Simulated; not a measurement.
**Kick test of a cell of ZrTi3Ge8**

The structure comes from a generated guess, relaxed at this level; another structure or a mixture of phases may lie lower.

Computed with an electronic-structure code, DFT PBE, scalar-relativistic, plane waves, PAW. Plane waves to 420 eV, a k mesh through Γ of 8×8×4 on the computed 12-atom cell and Gaussian smearing (0.10 eV); no spin polarisation.

The cell below (12 atoms, space group C222 (No. 21)) is relaxed within its symmetry.

```yaml
crystal:
  lattice:
    - [2.55971, -4.47821, 0.00000]
    - [2.55971, 4.47821, 0.00000]
    - [0.00000, 0.00000, 8.76274]
  atoms:
    - { symbol: Zr, position: [0.00000, 0.00000, 0.00000] }
    - { symbol: Ti, position: [0.50000, 0.50000, 0.50000] }
    - { symbol: Ti, position: [0.00000, 0.50000, 0.25117] }
    - { symbol: Ti, position: [0.50000, 0.00000, 0.74883] }
    - { symbol: Ge, position: [0.00000, 0.00000, 0.66313] }
    - { symbol: Ge, position: [0.50000, 0.50000, 0.17248] }
    - { symbol: Ge, position: [0.00000, 0.00000, 0.33687] }
    - { symbol: Ge, position: [0.50000, 0.50000, 0.82752] }
    - { symbol: Ge, position: [0.00000, 0.50000, 0.58008] }
    - { symbol: Ge, position: [0.50000, 0.00000, 0.08764] }
    - { symbol: Ge, position: [0.00000, 0.50000, 0.91236] }
    - { symbol: Ge, position: [0.50000, 0.00000, 0.41992] }
```

For the test it was strained at random (σ = 1.5 % a component), the atoms were moved at random (σ = 0.05 Å), and all was relaxed again on a coarse 6×6×4 mesh (in the run’s order of axes) with 0.20 eV smearing, with no symmetry imposed.

**Question.** Does it come back?

**Answer.** It returns, within 1 meV/atom of the unmoved cell on that mesh and with the same symmetry when read at 0.1 Å. So it is stable against the distortions that fit this cell and that this random move excites. Modes that don't fit the cell aren't tested.

Wall time of the runs with 12 atoms in the input, where recorded: PBE single point, 20 s; PBE cell relaxation (2 runs), 4.1 to 4.6 min each. They ran on 4 threads of Arm Neoverse V1. Launch command: `dft run input.yaml --threads 4 --pin off --max-ram 8192MiB --backend cpu --events-out ev --progress --plain --runs-dir out`. This isn't a like-for-like benchmark. The hosts were shared, and the program was a development build.
